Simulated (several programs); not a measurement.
What each method gives for CsCl (rocksalt)

CsCl built on the rocksalt prototype, relaxed with r2SCAN in the unnamed code, was computed with several methods. The symmetry is Fm-3m (No. 225, cubic); a = 7.005 Å in the conventional setting, 42.96 Å³ an atom. Cs has 6 Cl at 3.50 Å; Cl has 6 Cs at 3.50 Å. The structure was generated, not taken from experiment, and needn't be the ground state; spin polarisation is off.

```
Cs Cl
1.0
     0.00000    3.50229    3.50229
     3.50229    0.00000    3.50229
     3.50229    3.50229    0.00000
Cs Cl
1 1
Direct
  0.00000 0.00000 0.00000
  0.50000 0.50000 0.50000
```

Gaps and times are for a single point on this cell; volume and bulk modulus come from each method's own relaxation or energy curve at fixed shape. Times are rough, from shared hosts (Arm Neoverse V2; NVIDIA H100 80GB HBM3), and each method has its own mesh and cell size. A star marks a curve whose lowest point is an end point. PM6 (MOPAC), PM7 (MOPAC), GFN1-xTB (tblite), GFN2-xTB (tblite) treat a cluster of cells at its zone centre, which samples few k points: where these miss a band edge, the gap comes out too large for that reason alone. Gaps from k meshes are read at a limited set of points (mesh, symmetry points, PBE's band edges), so each method's own least gap may be somewhat smaller. Force fields have no electrons; where one was fitted to this phase, its volume and modulus reflect the fit. xTB and the PM methods were fitted mostly to molecules, and can miss a solid's gap by electronvolts. Minimal bases can be far off for gaps. Times of the plane-wave rungs are withheld (a dash), since they come from other jobs, hosts and meshes; the meshes of hybrids and Hartree-Fock don't converge their gaps to the digits shown. GLLB-SC's gap includes the derivative discontinuity. G0W0 is at finite bands, cutoff and mesh. d marks a direct gap, i an indirect one (no mark: not told apart), a dash a value that wasn't computed or didn't pass its checks.

| method | kind | gap (eV) | own volume (Å³/atom) | bulk modulus (GPa) | atoms computed | processor time |
| --- | --- | --- | --- | --- | --- | --- |
| ffield.eim (LAMMPS) | force field | – | – | – | 2 | – |
| light PBE (260 eV, its own mesh) | light plane-wave | 4.90 i | – | – | 2 | 0.54 s |
| PBE | semilocal | 4.92 i | 44.16 | 12 | 2 | – |
| GFN1-xTB (tblite) | tight binding | 4.44 | – | – | cluster | – |
| PM7 (MOPAC) | semi-empirical | 6.05 | – | – | cluster | – |
| PM6 (MOPAC) | semi-empirical | 8.64 | – | – | cluster | – |
| GFN2-xTB (tblite) | tight binding | 3.40 | 41.46 | 8 | cluster | – |
| r2SCAN | semilocal | 5.49 i | 42.96 | 14 | 2 | – |
| G0W0@r2SCAN (180 eV screening cutoff) | many-body | 7.78 | – | – | 2 | – |
| PBE/SZV (CP2K) | small basis | 3.38 i | 47.02* | – | 2 | – |
| GLLB-SC (GPAW) | model potential | 9.37 | – | – | 2 | – |
| G0W0@PBE (260 eV screening cutoff) | many-body | 7.54 | – | – | 2 | – |
| PBE/DZVP (CP2K) | small basis | 4.89 i | 44.57 | 13 | 2 | – |
| PBE/single zeta (GPAW) | small basis | 4.73 d | – | – | 2 | – |

Against r2SCAN (5.49 eV) the nearest gap at the points sampled is that of PBE (-0.56 eV) and the farthest that of GLLB-SC (GPAW) (+3.89 eV). r2SCAN is only a yardstick of convenience: semilocal gaps usually lie below measured ones, which GLLB-SC and hybrids aim to mend.

Volumes against r2SCAN's: PBE +2.8 %, GFN2-xTB (tblite) -3.5 %, PBE/DZVP (CP2K) +3.7 %.

The runs are scalar-relativistic, without spin-orbit coupling.
